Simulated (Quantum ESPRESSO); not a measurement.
ScPtCl5:

```
CELL_PARAMETERS angstrom
4.67821 0.00000 0.00000
0.00000 4.67821 0.00000
0.00000 0.00000 7.58575
ATOMIC_POSITIONS crystal
Sc 0.00000 0.00000 0.00000
Pt 0.00000 0.00000 0.50000
Cl 0.00000 0.50000 0.31221
Cl 0.00000 0.50000 0.68779
Cl 0.50000 0.00000 0.31221
Cl 0.50000 0.00000 0.68779
Cl 0.50000 0.50000 0.00000
```

The cell was built by a generator and needn't be a form met in nature.

Below is the output of Quantum ESPRESSO 7.5 for this cell. Logs are shortened: lines on timing, memory, paths and dates and some standing lists are left out, and cuts for length are marked.

```text
This program is part of the open-source Quantum ESPRESSO suite
     for quantum simulation of materials; please cite
[... 9 lines left out ...]
     --------------------
     sticks:   dense  smooth     PW     G-vecs:    dense   smooth      PW
     Sum        2733    1481    429               174683    70367   10825

     Using Slab Decomposition

     bravais-lattice index     =            0
     lattice parameter (alat)  =       8.8405  a.u.
     unit-cell volume          =    1120.3516 (a.u.)^3
     number of atoms/cell      =            7
     number of atomic types    =            3
     number of electrons       =        62.00
     number of Kohn-Sham states=           42
     kinetic-energy cutoff     =      60.0000  Ry
     charge density cutoff     =     440.0000  Ry
     scf convergence threshold =      1.4E-09
     mixing beta               =       0.5000
     number of iterations used =            8  plain     mixing
     Exchange-correlation=  SLA  PW   PBX  PBC
                           (   1   4   3   4   0   0   0)

     celldm(1)=   8.840532  celldm(2)=   0.000000  celldm(3)=   0.000000
     celldm(4)=   0.000000  celldm(5)=   0.000000  celldm(6)=   0.000000

     crystal axes: (cart. coord. in units of alat)
               a(1) = (   1.000000   0.000000   0.000000 )
               a(2) = (   0.000000   1.000000   0.000000 )
               a(3) = (   0.000000   0.000000   1.621508 )

     reciprocal axes: (cart. coord. in units 2 pi/alat)
               b(1) = (  1.000000  0.000000  0.000000 )
               b(2) = (  0.000000  1.000000  0.000000 )
               b(3) = (  0.000000  0.000000  0.616710 )

     PseudoPot. # 1 for Sc read from file:
     Sc_ONCV_PBE-1.0.oncvpsp.upf
     Pseudo is Norm-conserving, Zval = 11.0
     Generated using ONCVPSP code by D. R. Hamann
     Using radial grid of 1662 points,  6 beta functions with:
                l(1) =   0
                l(2) =   0
                l(3) =   1
                l(4) =   1
                l(5) =   2
                l(6) =   2
[... 259 lines left out ...]
     4.1355   4.2192   4.2192   4.4672   4.9221   4.9354   5.3624   5.3624
     5.9348   5.9459   6.1425   6.3967   6.6139   6.6139   9.4266   9.5742
    12.1805  12.1806
[... 228 lines left out ...]
   -46.6822 -46.5355 -46.5354 -46.5230 -24.9933 -24.9926 -24.9409  -9.2254
    -9.1987  -8.7168  -8.6666  -8.2129  -0.3561   0.8047   1.2747   1.3139
     1.6242   1.9921   2.0898   2.0990   2.7644   2.9580   3.3841   3.5298
     3.7463   4.3877   4.4940   4.9361   5.0180   5.1643   5.2496   5.5014
     6.2107   6.2157   6.2269   6.2961   6.3666   8.5378   9.0460  11.9824
    12.3849  12.7117

          k =-0.5000-0.5000 0.0000 (  8888 PWs)   bands (ev):

   -46.6823 -46.5355 -46.5355 -46.5230 -24.9932 -24.9932 -24.9408  -9.1998
    -9.1998  -8.6596  -8.6596  -8.2579  -0.6915   0.9742   1.1641   1.1641
     1.3539   1.7571   1.9591   2.8866   2.8866   3.3557   3.5491   3.5491
     4.0805   4.4317   4.5860   4.5860   4.6892   4.7348   5.0670   5.6842
     6.0563   6.1796   6.4707   6.5749   6.5749   7.2782  10.4674  12.0961
    12.0961  12.0981

          k =-0.5000-0.5000 0.1542 (  8788 PWs)   bands (ev):

   -46.6822 -46.5355 -46.5355 -46.5230 -24.9932 -24.9932 -24.9408  -9.1961
    -9.1961  -8.6646  -8.6646  -8.2578  -0.6458   0.8795   1.2017   1.3317
     1.3317   1.7611   2.2525   2.5342   2.5342   3.3818   3.4961   3.4961
     4.0446   4.0517   4.6949   4.9508   4.9508   4.9564   5.0603   5.8010
     6.0580   6.1587   6.3844   6.4133   6.4133   7.6039   9.7651  12.4081
    12.4081  12.5452

          k =-0.5000-0.5000-0.3084 (  8808 PWs)   bands (ev):

   -46.6822 -46.5355 -46.5355 -46.5230 -24.9932 -24.9932 -24.9408  -9.1924
    -9.1924  -8.6695  -8.6695  -8.2578  -0.5951   0.7822   1.1022   1.6550
     1.6550   1.7651   2.0578   2.0578   2.5496   3.4062   3.4782   3.4782
     3.7279   4.0107   4.7007   5.0533   5.0654   5.3143   5.3143   5.9718
     6.0598   6.1377   6.1875   6.1875   6.2420   8.2156   8.9086  12.8706
    12.9794  13.2551

     the Fermi energy is     5.3675 ev

!    total energy              =    -469.13394374 Ry
     estimated scf accuracy    <          1.3E-10 Ry
     smearing contrib. (-TS)   =      -0.00434216 Ry
     internal energy E=F+TS    =    -469.12960158 Ry

     The total energy is F=E-TS. E is the sum of the following terms:
     one-electron contribution =    -163.10980267 Ry
     hartree contribution      =     104.47115294 Ry
     xc contribution           =    -115.36973021 Ry
     ewald contribution        =    -295.12122164 Ry

     convergence has been achieved in  18 iterations

     negative rho (up, down):  2.578E-01 0.000E+00

     Forces acting on atoms (cartesian axes, Ry/au):

     atom    1 type  1   force =     0.00000000    0.00000000    0.00000000
     atom    2 type  2   force =     0.00000000    0.00000000    0.00000000
     atom    3 type  3   force =     0.00000000    0.00000000   -0.02351537
     atom    4 type  3   force =     0.00000000    0.00000000    0.02351537
     atom    5 type  3   force =     0.00000000    0.00000000   -0.02351537
     atom    6 type  3   force =     0.00000000    0.00000000    0.02351537
     atom    7 type  3   force =     0.00000000    0.00000000    0.00000000

     Total force =     0.047031     Total SCF correction =     0.000012

     Computing stress (Cartesian axis) and pressure

     negative rho (up, down):  2.578E-01 0.000E+00
          total   stress  (Ry/bohr**3)                   (kbar)     P=      -59.21
  -0.00054655   0.00000000   0.00000000          -80.40        0.00        0.00
   0.00000000  -0.00054655   0.00000000            0.00      -80.40        0.00
   0.00000000   0.00000000  -0.00011447            0.00        0.00      -16.84

=------------------------------------------------------------------------------=
   JOB DONE.
=------------------------------------------------------------------------------=
```

What input gives this log?

Single point with PBE, no spin polarisation. The files as run (others can give the same):

pw.in
```
&CONTROL
  calculation = 'scf'
  prefix = 'pwscf'
  outdir = './tmp'
  pseudo_dir = './pseudo'
  tprnfor = .true.
  tstress = .true.
  disk_io = 'nowf'
/
&SYSTEM
  ibrav = 0
  nat = 7
  ntyp = 3
  ecutwfc = 60
  ecutrho = 440
  nbnd = 42
  occupations = 'smearing'
  smearing = 'fd'
  degauss = 0.00367493
/
&ELECTRONS
  conv_thr = 1.4d-09
  electron_maxstep = 120
  mixing_beta = 0.5
/
ATOMIC_SPECIES
Sc    44.9559 Sc_ONCV_PBE-1.0.oncvpsp.upf
Pt   195.0840 pt_pbe_v1.4.uspp.F.UPF
Cl    35.4500 cl_pbe_v1.4.uspp.F.UPF
CELL_PARAMETERS angstrom
   4.6782079100    0.0000000000    0.0000000000
   0.0000000000    4.6782079100    0.0000000000
   0.0000000000    0.0000000000    7.5857532000
ATOMIC_POSITIONS crystal
Sc     0.0000000000    0.0000000000    0.0000000000
Pt     0.0000000000    0.0000000000    0.5000000000
Cl     0.0000000000    0.5000000000    0.3122136000
Cl     0.0000000000    0.5000000000    0.6877864000
Cl     0.5000000000    0.0000000000    0.3122136000
Cl     0.5000000000    0.0000000000    0.6877864000
Cl     0.5000000000    0.5000000000    0.0000000000
K_POINTS automatic
6 6 4 0 0 0
```

Potentials or basis: SSSP 1.3 efficiency PBE.
Command:
```console
$ OMP_NUM_THREADS=1 pw.x -in pw.in > pw.out
```

Time and hardware: the PBE single point behind this (7 atoms in its input) needed 5 min (wall time) on one thread of Intel Xeon Platinum 8488C (Sapphire Rapids). The host was shared with other jobs.
